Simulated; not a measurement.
**A plane-wave run on Tl2NiS4**

The input, for the program (plane waves, PAW):

```yaml
crystal:
  lattice:
    - [3.899217, 0.021565, -0.024557]
    - [-1.930932, 3.287804, 0.021372]
    - [-0.081023, 0.034646, 12.729116]
  atoms:
    - { symbol: Ni, position: [0.981553, 0.958676, 0.499659] }
    - { symbol: Tl, position: [0.337035, 0.663154, 0.210187] }
    - { symbol: Tl, position: [0.707609, 0.377604, 0.803117] }
    - { symbol: S, position: [0.36274, 0.658573, 0.858131] }
    - { symbol: S, position: [0.641042, 0.328771, 0.137015] }
    - { symbol: S, position: [0.361209, 0.69031, 0.384782] }
    - { symbol: S, position: [0.65086, 0.346322, 0.602429] }
kpoints:
  mp_grid: { grid: [5, 6, 2], shift: [0.5, 0.5, 0.0] }
magnetization:
  spin_polarized: false
scf:
  occupations: { method: fermi_dirac }
  lower_state_search: "off"
  max_iter: 200
hamiltonian:
  pseudopotentials: { kind: paw }
  xc: pbe
basis:
  ecutwfc: 420
  fft_grid_basis: typed
output:
  forces: true
  stress: true
  eigenvalues: true
  populations: true
  elf: true
  write_potential: true
  volumetric_format: npy
  dos:
    e_range: [-12, 8]
    de: 0.05
    projected: { site_lists: { Ni: [Ni], S: [S], Tl: [Tl] } }
checkpoint:
  read: saved_state
```

The run starts from an earlier solution of this cell. 

Output (shortened):

```
Pseudopotentials: kind: paw
Pseudopotential: Ni, paw, valence charge 18, recommended cutoff 420 eV (normal), Ni.paw
Pseudopotential: Tl, paw, valence charge 13, recommended cutoff 420 eV (normal), Tl.paw
Pseudopotential: S, paw, valence charge 6, recommended cutoff 420 eV (normal), S.paw
Functional definition: PBE
  exchange = pbe_x(kappa = kappa, mu = beta*pi^2/3)
  correlation = pbe_c(beta = beta)
Crystal: 7 atoms, lattice volume = 163.708 Å³
Basis set: ecut = 420 eV, 3207 PW (Γ), exchange–correlation on 54×54×180 points (8 copies of the dense FFT grid, shifted against one another)
Bands: 41, of which v1, the nominal top of the filled ones, is band 34 counted from 1 (33 counted from 0)
Symmetry: 1 space group operations
Space group: P1 (ITA 1), of the structure as read, at distance tolerance 5.5e-5 Å
k-points: 30 of 60 (time reversal used)
Initial density: read from a saved state, or passed on in memory by an earlier SCF of this step, an earlier step, the calling program or the single point that the run made first
Functional: x = pbe(κ = 0.804, μ = 0.2195), c = pbe(β = 0.0667)
SCF iter   1: F=—  Δρ=1.31e-3  dr2=1.33e-3
SCF iter   2: F=—  Δρ=5.34e-4  dr2=2.80e-4
SCF iter   3: F=—  Δρ=3.19e-4  dr2=1.21e-4
SCF iter   4: F=—  Δρ=1.91e-4  dr2=6.60e-5
SCF iter   5: F=—  Δρ=1.06e-4  dr2=1.85e-5
SCF iter   6: F=—  Δρ=4.91e-5  dr2=2.16e-6
SCF iter   7: F=—  Δρ=2.05e-5  dr2=6.54e-7
SCF iter   8: F=-32333.6872 eV  Δρ=3.87e-6  dr2=1.17e-8
Free energy (F): -32333.6872 eV
Harris-Foulkes:  -32333.6872 eV  (|F-HF|=4.79e-8)
Internal energy: -32333.5309 eV  (E = F + TS)
E sigma→0 (E₀):  -32333.6091 eV
Entropy (-TS):   -0.1564 eV (-22.341 meV/atom)
Fermi energy:    7.5354 eV
--- Per-component energies (eV) ---
  E_band       = -532.6441
  E_kinetic    = 1391.2385
  E_local      = -9234.6837  (includes V_loc(G=0)·N_el)
  E_nonlocal   = 1396.7390
  E_hartree    = 3887.3598
  E_xc         = -929.8922
  E_vxc        = -737.9449  (∫ρ·V_xc dr)
  E_paw        = -24379.2284  (= ΣΔE_a)
  E_vpaw       = -1122.7105  (= ΣTr[D̂ρ^β])
  E_aug_tail   = 0.0006  (compensation charges beyond the density's cutoff)
  E_ewald      = -4465.0644
  E_smearing   = -0.1564  (= −TS)
--- Stress (GPa, compression-positive) ---
       13.7290      -3.1825      -2.2903
       -3.1825       9.8503       1.3143
       -2.2903       1.3143      10.2725
  P = ⅓ Tr σ = 11.2839 GPa (112.839 kbar)
```

Absolute energies hang on the potentials; compare differences alone.

Origin: a cell with some sites substituted, so it need not be a known compound. Caveats: no spin polarisation, so a magnetic state may lie lower; the k mesh is coarse if the cell is a metal; atoms or cell far from equilibrium.

Cost: the run behind this (7 atoms in its input) needed 26 s of wall time on 2 threads (processor not recorded). The program was a development build.
